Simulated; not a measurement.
**Lattice vibrations of MgZn$_{2}$O$_{3}$ at Γ**

Computed with DFT PBE, scalar-relativistic, plane waves, PAW. Settings: 420 eV plane-wave cutoff, Γ-centred 12×12×12 mesh, fixed occupations. No spin polarisation. Phonons by linear response, acoustic sum rule imposed.

Equilibrium structure at this level:
```yaml
crystal:
  lattice:
    - [-1.52436, 1.52436, 6.44809]
    - [1.52436, -1.52436, 6.44809]
    - [1.52436, 1.52436, -6.44809]
  atoms:
    - { symbol: Mg, position: [0.00000, 0.00000, 0.00000] }
    - { symbol: Zn, position: [0.66734, 0.66734, 0.00000] }
    - { symbol: Zn, position: [0.33266, 0.33266, 0.00000] }
    - { symbol: O, position: [0.83461, 0.83461, 0.00000] }
    - { symbol: O, position: [0.50000, 0.50000, 0.00000] }
    - { symbol: O, position: [0.16539, 0.16539, 0.00000] }
```

It was reached by relaxing an invented guess, and it needn't be the stable form of this composition.

(1) Is this structure stable against zone-centre distortions?

(2) List the optical modes at Γ without the LO field (i marks imaginary ones).

Results:

(1) Yes, at Γ: no optical mode is imaginary. Strains and other wave vectors aren't tested by this run.

(2)
| frequency (cm⁻¹) | degeneracy | IR intensity of the level ((D/Å)²/amu) |
| --- | --- | --- |
| 123 | 2 | 0.00 |
| 171 | 2 | 7.58 |
| 211 | 1 | 0.00 |
| 227 | 1 | 18.31 |
| 262 | 2 | 50.90 |
| 320 | 2 | 0.00 |
| 340 | 1 | 11.93 |
| 353 | 2 | 3.60 |
| 453 | 1 | 0.00 |
| 500 | 1 | 1.13 |

Run time: a run of the PBE phonon calculation behind this took 8.3 min of wall time on 4 threads of Intel Xeon 6975P-C (Granite Rapids), with a peak memory of 3.9 GiB. Command: `dft run input.yaml --threads 4 --pin off --max-ram 8192MiB --backend cpu --events-out ev --progress --plain --runs-dir out`. The host was shared, and the program was a development build.
